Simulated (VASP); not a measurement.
# GaP: G0W0 levels extrapolated to a complete basis

GaP, F-43m (no. 216), 2 atoms in the cell. PBE, G0W0 extrapolated in the basis; PAW potentials Ga_d_GW, P_GW (PBE set).

GW scheme: G0W0; Iterations: 1; Response cutoff over orbital cutoff: 0.667; Orbital cutoffs (eV): (450 560 710); Frequency points: 96.

## Input

INCAR.step1:
```
SYSTEM = GaP
PREC = Accurate ; ENCUT = 450
ISMEAR = 0 ; SIGMA = 0.05
LASPH = .True. ; LREAL = .False.
GGA = PE ; ALGO = Normal
EDIFF = 1E-8 ; NELM = 150
LWAVE = .True. ; LCHARG = .False.
```

INCAR.step2, as INCAR.step1 but for:
```
- ALGO = Normal
- NELM = 150
+ ALGO = Exact
+ NELM = 1
+ ISTART = 1
+ NBANDS = 893
+ LOPTICS = .True.
```

INCAR.step3:
```
SYSTEM = GaP
PREC = Accurate ; ENCUT = 450
ISMEAR = 0 ; SIGMA = 0.05
LASPH = .True. ; LREAL = .False.
GGA = PE ; ALGO = EVGW0
NBANDS = 896 ; NBANDSGW = 13
ENCUTGW = 300 ; NOMEGA = 96
PRECFOCK = Fast ; ISTART = 1
LWAVE = .False. ; LCHARG = .False.
NELMGW = 1 ; OMEGAMAX = 20
```

INCAR.step4:
```
SYSTEM = GaP
PREC = Accurate ; ENCUT = 560
ISMEAR = 0 ; SIGMA = 0.05
LASPH = .True. ; LREAL = .False.
GGA = PE ; ALGO = Normal
EDIFF = 1E-8 ; NELM = 150
LWAVE = .True. ; LCHARG = .False.
```

INCAR.step5, as INCAR.step4 but for:
```
- ALGO = Normal
- NELM = 150
+ ALGO = Exact
+ NELM = 1
+ ISTART = 1
+ NBANDS = 1243
+ LOPTICS = .True.
```

INCAR.step6:
```
SYSTEM = GaP
PREC = Accurate ; ENCUT = 560
ISMEAR = 0 ; SIGMA = 0.05
LASPH = .True. ; LREAL = .False.
GGA = PE ; ALGO = EVGW0
NBANDS = 1244 ; NBANDSGW = 13
ENCUTGW = 373 ; NOMEGA = 96
PRECFOCK = Fast ; ISTART = 1
LWAVE = .False. ; LCHARG = .False.
NELMGW = 1 ; OMEGAMAX = 20
```

INCAR.step7:
```
SYSTEM = GaP
PREC = Accurate ; ENCUT = 710
ISMEAR = 0 ; SIGMA = 0.05
LASPH = .True. ; LREAL = .False.
GGA = PE ; ALGO = Normal
EDIFF = 1E-8 ; NELM = 150
LWAVE = .True. ; LCHARG = .False.
```

INCAR.step8, as INCAR.step7 but for:
```
- ALGO = Normal
- NELM = 150
+ ALGO = Exact
+ NELM = 1
+ ISTART = 1
+ NBANDS = 1807
+ LOPTICS = .True.
```

INCAR.step9:
```
SYSTEM = GaP
PREC = Accurate ; ENCUT = 710
ISMEAR = 0 ; SIGMA = 0.05
LASPH = .True. ; LREAL = .False.
GGA = PE ; ALGO = EVGW0
NBANDS = 1808 ; NBANDSGW = 13
ENCUTGW = 473 ; NOMEGA = 96
PRECFOCK = Fast ; ISTART = 1
LWAVE = .False. ; LCHARG = .False.
NELMGW = 1 ; OMEGAMAX = 20
```

KPOINTS:
```
k-points
0
Gamma
  2 2 2
```

POSCAR:
```
GaP
1.0
    0.0000000000      2.7252500000      2.7252500000
    2.7252500000      0.0000000000      2.7252500000
    2.7252500000      2.7252500000      0.0000000000
Ga P
1 1
Direct
    0.0000000000      0.0000000000      0.0000000000
    0.7500000000      0.7500000000      0.7500000000
```

Commands (each step's output is kept before the next begins):
```
cat potpaw_PBE.64/Ga_d_GW/POTCAR potpaw_PBE.64/P_GW/POTCAR > POTCAR
cp INCAR.step1 INCAR
mpirun -np 4 vasp_std > vasp.out
cp INCAR.step2 INCAR
mpirun -np 4 vasp_std > vasp.out
cp INCAR.step3 INCAR
mpirun -np 4 vasp_std > vasp.out
rm WAVECAR CHG WAVEDER
cp INCAR.step4 INCAR
mpirun -np 4 vasp_std > vasp.out
cp INCAR.step5 INCAR
mpirun -np 4 vasp_std > vasp.out
cp INCAR.step6 INCAR
mpirun -np 4 vasp_std > vasp.out
rm WAVECAR CHG WAVEDER
cp INCAR.step7 INCAR
mpirun -np 4 vasp_std > vasp.out
cp INCAR.step8 INCAR
mpirun -np 4 vasp_std > vasp.out
cp INCAR.step9 INCAR
mpirun -np 4 vasp_std > vasp.out
```

## Result

- Gap on the mesh, extrapolated (eV): 1.90
- Gap at the zone centre, extrapolated (eV): 2.58
- Shift of the valence top, extrapolated (eV): -0.83
- Shift of the conduction bottom, extrapolated (eV): -0.39
- Largest miss of the line in the mesh gap (eV): 0.000

Levels against the basis:

| orbital cutoff (eV) | plane waves | bands | gap (eV) | gap at the zone centre (eV) | shift of the valence top (eV) | shift of the conduction bottom (eV) |
|---|---|---|---|---|---|---|
| 450 | 893 | 896 | 1.909 | 2.628 | -0.801 | -0.354 |
| 560 | 1243 | 1244 | 1.908 | 2.612 | -0.806 | -0.361 |
| 710 | 1807 | 1808 | 1.906 | 2.607 | -0.817 | -0.373 |

Limits: only the basis is extrapolated; the 2 × 2 × 2 mesh is far from converged.

VASP 6.6.1 took 327 s on 4 cores (Intel Xeon Platinum 8259CL @ 2.50GHz (Skylake/Cascade Lake)), a shared host.
